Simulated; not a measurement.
# MgCl2: the band gap up the ladder of functionals

The task here is to estimate one member of a computed series from the others.

Program: an electronic-structure code. PAW datasets, plane waves. Spin-unpolarised throughout. Whether this structure exists isn't addressed.

## Starting point

The cell was relaxed beforehand with r2SCAN.

It is cubic, Fm-3m (No. 225); conventional cell a = 6.333 Å, 21.16 Å³ an atom. Around Mg lie 8 Cl at 2.74 Å; around Cl lie 4 Mg at 2.74 Å.

As a file:

```
CELL_PARAMETERS angstrom
0.00000 3.16640 3.16640
3.16640 0.00000 3.16640
3.16640 3.16640 0.00000
ATOMIC_POSITIONS crystal
Mg 0.00000 0.00000 0.00000
Cl 0.25000 0.25000 0.25000
Cl 0.75000 0.75000 0.75000
```

The first run:

The input, input.yaml:

```yaml
crystal:
  lattice:
    - [0.0, 3.1663960238, 3.1663960238]
    - [3.1663960238, 0.0, 3.1663960238]
    - [3.1663960238, 3.1663960238, 0.0]
  atoms:
    - { symbol: Mg, position: [0.0, 0.0, 0.0] }
    - { symbol: Cl, position: [0.25, 0.25, 0.25] }
    - { symbol: Cl, position: [0.75, 0.75, 0.75] }
kpoints:
  mp_grid: { grid: [8, 8, 8] }
  band_path:
    path:
      - [[0.0, 0.0, 0.0], [0.5, 0.0, 0.5], [0.625, 0.25, 0.625]]
      - [[0.375, 0.375, 0.75], [0.0, 0.0, 0.0], [0.5, 0.5, 0.5], [0.5, 0.25, 0.75], [0.5, 0.0, 0.5]]
    npoints: 10
hamiltonian:
  xc: pbe
scf:
  occupations: { method: fermi_dirac, width: 0.02 }
  n_extra_bands: 4
output:
  forces: true
  stress: true
  eigenvalues: true
```

The run is started by

```
$ dft run input.yaml --threads 2 --pin off --max-ram 2211MiB --backend cpu --events-out ev --progress --plain --runs-dir out
```

Among the steps run: PBE bands along the symmetry lines; Single point with r2SCAN; HSE06 at the same geometry; PBE0; LDA; G0W0 on PBE; DDH-PBE0 at the same geometry; r2SCANh at the same geometry; LC-ωPBE at the same geometry.

One of the session's tables, all rows but one given; the rest of the session is left out.

| level | gap (eV) |
| --- | --- |
| PBE | 3.33 |
| r2SCAN | 4.16 |
| HSE06 | 4.59 |
| PBE0 | 5.32 |
| LDA | 2.99 |
| G0W0@PBE (189 empty bands) | ? |
| G0W0@PBE (470 empty bands) | 5.44 |
| DDH-PBE0 | 5.72 |
| r2SCANh | 4.82 |
| LC-ωPBE | 9.90 |

Estimate the missing values for G0W0@PBE (189 empty bands).

The run gave: gap (eV): 5.27. In the column «gap (eV)» it lies between r2SCANh (4.82) and PBE0 (5.32).

Meshes: PBE 8×8×8, r2SCAN 8×8×8, HSE06 6×6×6, PBE0 6×6×6, LDA 8×8×8, DDH-PBE0 6×6×6, r2SCANh 6×6×6, LC-ωPBE 6×6×6.

What this shows: The gap runs from 2.99 eV (LDA) to 9.90 eV (LC-ωPBE). Against G0W0@PBE, PBE is short by 2.11 eV, at 61 % of it, and r2SCAN 76 %. PBE0 lies 0.72 eV above HSE06, which differs from it by screening the long-range exchange. G0W0 values are finite-basis, finite-mesh values.

Limits of these values: Warnings in the runs' records: stress exchange threshold loose, stress scf threshold loose.

Timing: 10 timed runs behind this (inputs of 3 atoms) took 1 s to 2.2 min of wall time each (median 37 s), on 2 threads of Arm Neoverse V2. Among them: LDA single point, 1 s; PBE band structure, 1.4 s; r2SCAN single point, 2.8 s; HSE06 single point, 48 s; PBE0 single point, 48 s; r2SCANh single point, 75 s. Each time covers all that its run computed. The hosts were shared, so the times are rough. The program was a development build.
